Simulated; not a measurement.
**What a trial cell of Tl₃H₂ relaxes into**

Level of theory: DFT PBE, scalar-relativistic, plane waves, PAW. Cutoff 420 eV, Γ-centred k mesh, Gaussian smearing, no spin polarisation in the final step.

Tl₃H₂ was placed on the sites of a reported Mg3P2 cell (Pn-3m, No. 224), with H in place of P, Tl in place of Mg, at a guessed volume.

```xyz
10
Lattice="6.1099 0.0000 0.0000 0.0000 6.1099 0.0000 0.0000 0.0000 6.1099" Properties=species:S:1:pos:R:3 pbc="T T T"
Tl    0.0000    3.0550    3.0550
Tl    0.0000    3.0550    0.0000
Tl    3.0550    0.0000    3.0550
Tl    0.0000    0.0000    3.0550
Tl    3.0550    0.0000    0.0000
Tl    3.0550    3.0550    0.0000
H     1.5275    1.5275    1.5275
H     1.5275    4.5825    4.5825
H     4.5825    4.5825    1.5275
H     4.5825    1.5275    4.5825
```

Cell and atoms relax at zero pressure; the relaxation can't lower the symmetry of the start.

Formation energies are uncorrected and refer to the elements' standard structures at the same level (H₂ as a molecule).

Problem. Which crystal results?

Solution. It keeps Pn-3m (No. 224). Conventional cell: a = 6.443 Å. Tl is coordinated by 4 H at 2.79 Å and 4 Tl at 3.22 Å; H has 6 Tl at 2.79 Å.

Space group Pn-3m:1 (No. 224). a = 6.443 Å, b = 6.443 Å, c = 6.443 Å, α = 90.00°, β = 90.00°, γ = 90.00°
```csv
atom,site,symmetry,x,y,z
Tl,6d,-42.m,0.0000,0.5000,0.5000
H,4b,.-3m,0.2500,0.2500,0.2500
```

Problem. What are its volume, energy, density and gap?

Solution. The volume per atom is 26.75 Å³. The density is 7.64 g/cm³, the energy over the elements is 0.52 eV/atom and the gap on the 6×6×6 mesh is 0 eV (a metal).

The final run used a 6×6×6 mesh on its 10-atom cell and 0.10 eV smearing. The k mesh leaves about 4 meV/atom of noise in metals. Spin–orbit coupling is left out. Symmetry constrained the relaxation, so the result can be a saddle point.

Cost: 3 runs of about 0.92 core-minutes in all, on Intel Xeon 6975P-C (Granite Rapids) (shared hosts).